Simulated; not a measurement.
```cif
data_structure
_symmetry_space_group_name_H-M 'P 1'
_symmetry_Int_Tables_number 1
_cell_length_a 3.7224
_cell_length_b 3.7224
_cell_length_c 3.7224
_cell_angle_alpha 90.000
_cell_angle_beta 90.000
_cell_angle_gamma 90.000
_cell_volume 51.58
loop_
_atom_site_label
_atom_site_type_symbol
_atom_site_fract_x
_atom_site_fract_y
_atom_site_fract_z
_atom_site_occupancy
Tl1 Tl 0.00000 0.00000 0.00000 1
Cl1 Cl 0.50000 0.50000 0.50000 1
```

RPA correlation and exact exchange on PBE orbitals, hard PAW set made for 700 eV; 4×4×4 mesh, wave cutoff 700 eV, correlation extrapolated to infinite response cutoff from cutoffs up to 280 eV, 28 electrons, all correlated, 353 empty bands, long-wavelength term: optical limit. No spin-orbit coupling. The band count ends below the top response cutoff.

The cell is then scaled evenly to 1.128 times this volume.

Energy change of the cell: PBE -0.095 eV (mean pressure +2.3 GPa); the Hartree-Fock expression on these orbitals -0.315 eV (mean pressure +7.7 GPa).

**Question.** What change follows for RPA correlation and the RPA total?

**Answer.** RPA correlation: +0.316 eV (mean pressure -7.7 GPa). The RPA total: +0.001 eV (mean pressure 0.0 GPa).

This ran on a trial build of the method. The cell is a model at fixed atoms and needn't be the relaxed known crystal. The correlation step scatters with the plane-wave count, here by about 0.01 eV. The mesh is coarse, so these steps aren't converged.
